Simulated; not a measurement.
Structure optimisation: scandium, fcc

Method: DFT, LDA (PW92), plane waves (420 eV) with PAW, scalar-relativistic. The PAW files were generated under PBE, with cores re-solved for the functional.

k-point mesh 12×12×12, Fermi-Dirac smearing 0.1 eV, no spin polarisation. Cell and atoms relax.

Starting structure:

```yaml
crystal:
  lattice:
    - [0.0, 2.3208600778, 2.3208600778]
    - [2.3208600778, 0.0, 2.3208600778]
    - [2.3208600778, 2.3208600778, 0.0]
  atoms:
    - { symbol: Sc, position: [0.0, 0.0, 0.0] }
hamiltonian:
  xc: lda
  pseudopotentials:
    kind: paw
    paw:
      Sc: "pseudopotentials/Sc.paw"
basis:
  ecutwfc: 420
  fft_grid_basis: typed
kpoints:
  mp_grid: { grid: [12, 12, 12], shift: [0, 0, 0] }
magnetization:
  spin_polarized: false
scf:
  occupations: { method: fermi_dirac, width: 0.1 }
relax:
  max_steps: 60
  f_tol: 0.01
  cell: {}
```

Question: What cell does the relaxation end in?

Answer: Fm-3m with a = 4.480 Å; 22.48 Å³ per atom against 25.00 at the start (-10.1 %).

Question: How much energy does the relaxation gain?

Answer: 44.1 meV per atom.

Time and hardware: the run behind this took 2.3 s of wall time on 2 threads (processor not recorded). The program was a development build.
